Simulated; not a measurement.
TiS:

```xyz
2
Lattice="3.6087 0.0000 0.0000 -1.8043 3.1252 0.0000 0.0000 0.0000 3.5219" Properties=species:S:1:pos:R:3 pbc="T T T"
Ti    0.0000    0.0000    0.0000
S     1.8043    1.0417    1.7609
```

The cell comes from a database or a generator and needn't be the stable form of this composition.

| Item | Value |
| --- | --- |
| Program | unnamed code |
| Task | relaxation of cell and atoms |
| Functional | HSEsol |
| Potentials or basis | built-in PAW |
| Cutoff | 420 eV (not typed: the program's choice for these potentials) |
| k mesh | 5 × 5 × 4 |
| Occupations | fermi-dirac, width 0.05 eV |
| Spin | no spin polarisation |

At the start: volume 19.86 Å³/atom.

**Question.** Where does the relaxation end?

**Answer.** It ends after 8 steps and the volume is 14.15 Å³/atom (-28.8 %); space group P-6m2 (No. 187, to 0.05 Å).

Step by step:
| step | energy change (eV) | largest force (eV/Å) | volume (Å³) |
| --- | --- | --- | --- |
| 1 | 0.0000 | 0.0000 | 39.72 |
| 2 | -0.8129 | 0.0000 | 34.58 |
| 3 | -1.2968 | 0.0000 | 29.64 |
| 4 | -1.3161 | 0.0000 | 27.67 |
| 5 | -1.3284 | 0.0000 | 28.23 |
| 6 | -1.3285 | 0.0000 | 28.30 |
| 7 | -1.3285 | 0.0000 | 28.30 |
| 8 | -1.3264 | 0.0000 | 28.30 |

Final structure:
```cif
data_structure
_symmetry_space_group_name_H-M 'P 1'
_symmetry_Int_Tables_number 1
_cell_length_a 3.2121
_cell_length_b 3.2121
_cell_length_c 3.1670
_cell_angle_alpha 90.000
_cell_angle_beta 90.000
_cell_angle_gamma 120.000
_cell_volume 28.30
loop_
_atom_site_label
_atom_site_type_symbol
_atom_site_fract_x
_atom_site_fract_y
_atom_site_fract_z
_atom_site_occupancy
Ti1 Ti 0.00000 0.00000 0.00000 1
S1 S 0.66667 0.33333 0.50000 1
```

Caveat: the k mesh is coarse (spacing up to 0.45 Å⁻¹), so the values aren't converged, least of all with exact exchange; the volume moved by over 15 %; the plane-wave basis is chosen anew once the cell has moved, so the energies of steps on either side of that aren't comparable; the PAW data sets come from PBE, with cores solved anew for the run's functional, which leaves a small shift of forces and pressure.

The HSEsol cell relaxation behind this (2 atoms in its input) took 2.6 min of wall time on one NVIDIA H100 GPU, with 2 threads of AMD EPYC 7R13 (Zen 3). The host was shared, so the time is rough. The program was a development build.
